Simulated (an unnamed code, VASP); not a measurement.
## Two plane-wave programs on CaF2

File INCAR:

```
ALGO = Fast ; EDIFF = 1E-7
EDIFFG = -0.01 ; ENCUT = 600
GGA = PE ; IBRION = 2
ISIF = 3 ; ISMEAR = 0
IVDW = 12 ; LASPH = True
LCHARG = False ; LREAL = False
LWAVE = False ; NELM = 100
NSW = 100 ; PREC = Accurate
SIGMA = 0.02
```

KPOINTS

```
k-points
0
Gamma
  6 6 6
```

File POSCAR:

```
CaF2
1.0
    3.5833053043      0.0000000000      0.0000000000
   -1.7916526521      3.1032334230      0.0000000000
    0.0000000000      0.0000000000      4.2793765857
Ca F
1 2
Direct
    0.0000000000      0.0000000000      0.0000000000
    0.3333333333      0.6666666667      0.7753219393
    0.6666666667      0.3333333333      0.2246780607
```

Input for the unnamed code:

```yaml
crystal:
  lattice:
    - [3.5833053043, 0.0, 0.0]
    - [-1.7916526521, 3.103233423, 0.0]
    - [0.0, 0.0, 4.2793765857]
  atoms:
    - { symbol: Ca, position: [0.0, 0.0, 0.0] }
    - { symbol: F, position: [0.3333333333, 0.6666666667, 0.7753219393] }
    - { symbol: F, position: [0.6666666667, 0.3333333333, 0.2246780607] }
basis:
  ecutwfc: 420
kpoints:
  mp_grid: { grid: [6, 6, 6] }
hamiltonian:
  xc: pbe
  dispersion: d3bj
scf:
  occupations: { method: gaussian, width: 0.02 }
output:
  forces: true
  stress: true
  eigenvalues: true
relax:
  adjacent_minimum: "off"
  f_tol: 0.01
  max_steps: 80
  cell: { stress_tol: 0.05 }
```

Alike in both runs: task relaxation of cell and atoms; functional PBE; dispersion D3(BJ); k mesh 6 × 6 × 6; occupations gaussian, width 0.02 eV; no spin polarisation.

|  | VASP | unnamed code |
| --- | --- | --- |
| version | VASP 6.6.1 | unnamed code |
| potentials or method | VASP PAW PBE potentials, release 64 (Ca_sv, F) | scalar-relativistic, plane waves, PAW |
| plane-wave cutoff (eV) | 600 | 420 |
| valence electrons in the cell | 24 | 24 |

VASP gave:

* gap on the k mesh at the Fermi level, each at its own relaxed structure (eV): 6.54
* relaxed volume (Å³/atom): 15.89
* relaxed cell length with the largest relative difference (Å): 4.267

Q: Which values does the unnamed code return?

A: gap on the k mesh at the Fermi level, each at its own relaxed structure (eV): 6.59; relaxed volume (Å³/atom): 15.98; relaxed cell length with the largest relative difference (Å): 4.306.

A k mesh can miss the band edges. Expect the measured gap to be larger: semilocal functionals such as PBE lack the derivative discontinuity.

Time and hardware:

|  | unnamed code | VASP |
| --- | --- | --- |
| wall time | 10 s | not given |
| run on | 1 thread | 1 core |
| processor | AMD EPYC 7R43 (Zen 3) | AMD EPYC 9R45 (Zen 5) |
| launch command | `dft run input.yaml --threads 1 --pin off --max-ram 2048MiB --backend cpu --events-out ev --progress --plain --runs-dir out` | `mpirun -np 1 vasp_std > vasp.out` |

Each time is that of a single run on a shared host, so it is rough. The unnamed code's time covers its whole relaxation, of 6 steps. The unnamed code was a development build. These times show the scale of the cost.
